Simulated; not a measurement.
LiBr built on the wurtzite prototype, relaxed with r2SCAN. The symmetry is P6_3mc (No. 186, hexagonal); conventional cell a = 4.158 Å, c = 6.687 Å, 25.03 Å³ an atom. Around Li lie 4 Br at 2.53–2.54 Å; around Br lie 4 Li at 2.53–2.54 Å.

The axes x, y and z are those of this cell:
```
Li Br
1.0
     4.15775    0.00000    0.00000
    -2.07887    3.60072    0.00000
     0.00000    0.00000    6.68667
Li Br
2 2
Direct
  0.33333 0.66667 0.99773
  0.66667 0.33333 0.49773
  0.33333 0.66667 0.37727
  0.66667 0.33333 0.87727
```

Unstrained: With PBE the gap is 4.975 eV and direct, at Γ. With r2SCAN the gap is 5.638 eV and direct, at Γ. The HSE06 gap is direct at Γ: 6.153 eV. Meshes: PBE 12×12×4, r2SCAN 12×12×4, HSE06 6×6×4. Strains are changes of length per length. After each strain the atoms were relaxed again with r2SCAN within the symmetry that the strain leaves, so tilts or polar shifts that break it weren't tested; points keep the names that they have in the unstrained zone. These are computed values for a spin-unpolarised cell that may be hypothetical; none is a measurement.

Question: Apply uniaxial -1.5 % along z, other directions held. How far does the gap move, against the unstrained cell?

Answer: PBE: the gap goes from 4.975 to 4.973 eV (-0.002 eV). r2SCAN: the gap goes from 5.638 to 5.639 eV (+0.001 eV). HSE06: the gap goes from 6.153 to 6.152 eV (-0.001 eV). The r2SCAN energy rises by 0.6 meV an atom.

Question: Estimate what epitaxial +2.5 % in the xy plane, free normal strain -2.35 % does to the gap.

Answer: PBE: the gap goes from 4.975 to 4.790 eV (-0.185 eV). r2SCAN: the gap goes from 5.638 to 5.443 eV (-0.195 eV). HSE06: the gap goes from 6.153 to 5.957 eV (-0.196 eV). The r2SCAN energy rises by 3.1 meV an atom.

Question: For epitaxial +3.0 % in the xy plane, how far does the free direction move, and what happens to the gap?

Answer: The normal strain at zero normal stress is -3.00 %, 1.00 of the in-plane strain with the sign turned. PBE: the gap goes from 4.975 to 4.752 eV (-0.223 eV). r2SCAN: the gap goes from 5.638 to 5.404 eV (-0.234 eV). HSE06: the gap goes from 6.153 to 5.917 eV (-0.236 eV).

Question: Estimate what isotropic -5.0 % on every length does to the gap.

Answer: PBE: the gap goes from 4.975 to 5.405 eV (+0.430 eV). r2SCAN: the gap goes from 5.638 to 6.115 eV (+0.477 eV). HSE06: the gap goes from 6.153 to 6.617 eV (+0.464 eV). The r2SCAN energy rises by 43.9 meV an atom.

Spin-orbit coupling is left out.

The meshes of the hybrids are coarse, so their gaps aren't converged to the digits shown.

Wall times with 4 atoms in the input: PBE single point (5 runs), 12 to 18 s each; r2SCAN single point (5 runs), 23 to 34 s each; HSE06 single point (5 runs), 5.2 to 8.6 min each. They ran on 2 threads (processor not recorded). Launch command: `dft run input.yaml --threads 2 --pin off --max-ram 2211MiB --backend cpu --events-out ev --progress --plain --runs-dir out`. The times give a sense of scale, and aren't a controlled comparison. The program was a development build.
